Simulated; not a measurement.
Equation of state of rhenium, bcc

The calculation used DFT, PBE, plane waves (420 eV) with PAW, scalar-relativistic.

The cell is scaled uniformly from the relaxed one, with fractional coordinates and shape fixed. Energies are extrapolated to zero smearing, pressures are those at the given smearing. Magnetic state: spin not included.

```json
{"V (Å³/atom)": "13.279", "E − E₀ (meV/atom)": "302.7", "P (GPa)": "60.47"}
{"V (Å³/atom)": "13.882", "E − E₀ (meV/atom)": "123.9", "P (GPa)": "35.81"}
{"V (Å³/atom)": "14.486", "E − E₀ (meV/atom)": "28.4", "P (GPa)": "16.03"}
{"V (Å³/atom)": "15.089", "E − E₀ (meV/atom)": "-0.1", "P (GPa)": "0.17"}
{"V (Å³/atom)": "15.693", "E − E₀ (meV/atom)": "25.1", "P (GPa)": "-12.54"}
{"V (Å³/atom)": "16.297", "E − E₀ (meV/atom)": "93.3", "P (GPa)": "-22.70"}
{"V (Å³/atom)": "16.900", "E − E₀ (meV/atom)": "195.7", "P (GPa)": "-30.79"}
```

Problem. Fit a third-order Birch-Murnaghan equation.

Solution. V₀ = 15.09 Å³/atom, B₀ = 354 GPa, B₀′ = 4.5.

Run times: 7 timed runs behind this (PBE equation of state) took 4.7 to 6.3 s of wall time each (median 4.8 s), on one thread (processor not recorded). The program was a development build.
